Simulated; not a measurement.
An input:

```yaml
crystal:
  lattice:
    - [1.9036109523, 1.0990502958, 3.6081612956]
    - [-1.9036109523, 1.0990502958, 3.6081612956]
    - [0.0, -2.1981005915, 3.6081612956]
  atoms:
    - { symbol: As, position: [0.7737100447, 0.7737100447, 0.7737100447] }
    - { symbol: As, position: [0.2262899553, 0.2262899553, 0.2262899553] }
hamiltonian:
  xc: pbe
  pseudopotentials:
    kind: paw
    paw:
      As: "pseudopotentials/As.paw"
basis:
  ecutwfc: 420
  fft_grid_basis: typed
kpoints:
  mp_grid: { grid: [10, 10, 10], shift: [0, 0, 0] }
magnetization:
  spin_polarized: false
scf:
  occupations: { method: fermi_dirac, width: 0.6 }
  lower_state_search: "off"
output:
  stress: true
```

and its output:

```
band count auto-derived: 22 (N_el = 30.0; filled up to band 15; 19 by the electrons, moments and atoms)
Engine: dft, x86_64-unknown-linux-gnu
Pseudopotentials: kind: paw
Pseudopotential: As, paw, valence charge 15, recommended cutoff 420 eV (normal) 
Functional definition: PBE
  parameter kappa = 0.804
  parameter beta = 0.06672455060314922
  exchange = pbe_x(kappa = kappa, mu = beta*pi^2/3)
  correlation = pbe_c(beta = beta)
Crystal: 2 atoms, lattice volume = 45.293 Å³
Basis set: ecut = 420 eV, 901 PW (Γ)
Bands: 22, of which v1, the nominal top of the filled ones, is band 15 counted from 1 (14 counted from 0)
Symmetry: 12 space group operations
Space group: R-3m (ITA 166), of the structure as read, at distance tolerance 3.6e-5 Å
k-points: 116 of 1000
Non-local potential: As, projectors of the file, l = 0: 2, l = 1: 2, l = 2: 3, l = 3: 1
PAW form: soft (Blöchl's): semilocal exchange-correlation on the pseudo side does not see the compensation charge
PAW one-centre angular grid: As, 590 points (default); XC on 64 Gauss nodes
Initial density: superposition of atomic densities (neutral atoms: chi_scale 0, normalization atom), corrected by the library's trained network
Initial wavefunctions: pseudopotential atomic-orbital guess
Functional: x = pbe(κ = 0.804, μ = 0.2195149727645171), c = pbe(β = 0.06672455060314922)
SCF iter   1: F=—  HF=-9712.620821 eV  |F-HF|=—  |Δ(HF+E_count)|=         —  Δρ=2.71e-3  dr2=2.23e-3  ethr=1.77e-3  ⟨swp⟩=5.0  Hψ=10886  notcnv=0
SCF iter   2: F=—  HF=-9712.621030 eV  |F-HF|=—  |Δ(HF+E_count)|=   2.09e-4  Δρ=1.69e-3  dr2=1.01e-3  ethr=7.42e-6  ⟨swp⟩=2.5  Hψ=5065  notcnv=0
SCF iter   3: F=—  HF=-9712.621345 eV  |F-HF|=—  |Δ(HF+E_count)|=   3.15e-4  Δρ=4.61e-4  dr2=9.23e-5  ethr=3.36e-6  ⟨swp⟩=2.0  Hψ=4298  notcnv=0
SCF iter   4: F=—  HF=-9712.621240 eV  |F-HF|=—  |Δ(HF+E_count)|=   1.05e-4  Δρ=2.14e-4  dr2=2.50e-5  ethr=3.08e-7  ⟨swp⟩=2.0  Hψ=4288  notcnv=0
SCF iter   5: F=—  HF=-9712.621246 eV  |F-HF|=—  |Δ(HF+E_count)|=   5.52e-6  Δρ=8.68e-5  dr2=4.14e-6  ethr=8.34e-8  ⟨swp⟩=2.0  Hψ=4318  notcnv=0
SCF iter   6: F=—  HF=-9712.621242 eV  |F-HF|=—  |Δ(HF+E_count)|=   4.14e-6  Δρ=4.06e-5  dr2=7.28e-7  ethr=1.38e-8  ⟨swp⟩=2.0  Hψ=4311  notcnv=0
SCF iter   7: F=—  HF=-9712.621241 eV  |F-HF|=—  |Δ(HF+E_count)|=   3.92e-7  Δρ=1.50e-5  dr2=8.87e-8  ethr=3.33e-10  ⟨swp⟩=2.3  Hψ=9419  notcnv=0
SCF iter   8: F=-9712.621241 eV  HF=-9712.621241 eV  |F-HF|=1.21e-8  |Δ(HF+E_count)|=   1.02e-7  Δρ=3.68e-6  dr2=6.17e-9  ethr=2.96e-10  ⟨swp⟩=4.0  Hψ=8520  notcnv=0
SCF 1 converged in 8 iterations: F = -9712.621241 eV  dr2 = 6.17e-9
SCF converged after 8 iterations
Free energy (F): -9712.621241 eV
Harris-Foulkes:  -9712.621241 eV  (|F-HF|=1.21e-8)
Internal energy: -9711.712085 eV  (E = F + TS)
E sigma→0 (E₀):  -9712.166663 eV
Entropy (-TS):   -0.909156 eV (-454.578 meV/atom)
Fermi energy:    9.837194 eV
--- Per-component energies (eV) ---
  E_band       = -487.899449
  E_kinetic    = 204.280180
  E_local      = -3432.773315  (includes V_loc(G=0)·N_el)
  E_nonlocal   = -1341.495407
  E_hartree    = 1886.861978
  E_xc         = -157.913850
  E_vxc        = -157.683940  (∫ρ·V_xc dr)
  E_paw        = -3669.112753  (= ΣΔE_a)
  E_vpaw       = 466.045155  (= ΣTr[D̂ρ^β])
  E_aug_tail   = 0.000017  (compensation charges beyond the density's cutoff)
  E_ewald      = -3201.558935
  E_smearing   = -0.909156  (= −TS)
  E_closure    = -0.000000  (closes the sum)
  Σ components = -9712.621241   (vs F -9712.621241, Δ=0.00e0)
--- Stress (GPa, compression-positive) ---
        1.089644       0.000000      -0.000000
       -0.000000       1.089644      -0.000000
       -0.000000      -0.000000       1.016273
  P = ⅓ Tr σ = 1.0652 GPa (10.652 kbar)
```

Launched by

```sh
dft run input.yaml --threads 1 --pin off --max-ram 3584MiB --backend cpu --events-out ev --progress --plain --runs-dir out
```

On 1 thread of Intel(R) Xeon(R) Platinum 8259CL CPU @ 2.50GHz (Skylake/Cascade Lake) (shared host) this took about 7.5 s of wall time and 7.6 s of CPU time.
